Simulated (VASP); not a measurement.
## CoSi2: work function with LDA

The system is CoSi2, a slab with vacuum.

```xyz
6
Lattice="3.8205 0.0000 0.0000 -1.9103 3.3087 0.0000 0.0000 0.0000 30.2871" Properties=species:S:1:pos:R:3 pbc="T T T"
Si    1.9103    1.1029   13.0283
Si    0.0000    0.0000   14.3848
Si    0.0000    2.2058   15.9024
Si    1.9103    1.1029   17.2588
Co    0.0000    2.2058   13.6460
Co    0.0000    0.0000   16.6411
```

The cell was built by a generator and needn't be a form met in nature.

```yaml
Program: VASP 6.6.1
Task: work function
Functional: LDA
Potentials_or_basis: VASP PAW LDA potentials, release 64 (Si, Co)
Cutoff: 520 eV
k_mesh: 10 × 10 × 1
Occupations: methfessel-paxton, width 0.1 eV
Spin: no spin polarisation
Dipole_correction: yes
Further_INCAR_settings: ALGO = Normal; EDIFF = 1e-06
```

* Largest force: 0.019 eV/Å
* Band gap on the k mesh: none (metal or under the smearing width)
* Work function of the upper face: 5.33 eV
* Work function of the lower face: 5.33 eV

Forces in eV/Å, atoms in the order of the input:
```
Si   0.000  0.000  0.006
Si   0.000  0.000 -0.019
Si   0.000  0.000  0.019
Si   0.000  0.000 -0.006
Co   0.000  0.000 -0.007
Co   0.000  0.000  0.007
```

Levels at points of the mesh, in eV from the Fermi level:
```
           k point  band 15  band 16  band 17  band 18  band 19  band 20
(0.00, 0.00, 0.00)     0.78     0.78     2.13     2.37     2.51     2.54
(0.50, 0.00, 0.00)    -1.37    -1.12    -0.84    -0.11     1.25     1.76
```

Wall time 2 min on 1 thread of Intel(R) Xeon(R) 6975P-C (Granite Rapids) (shared host), peak memory 0.39 GiB.

Spin polarisation is off, so any magnetic state and its effect on volume and gap are missing.
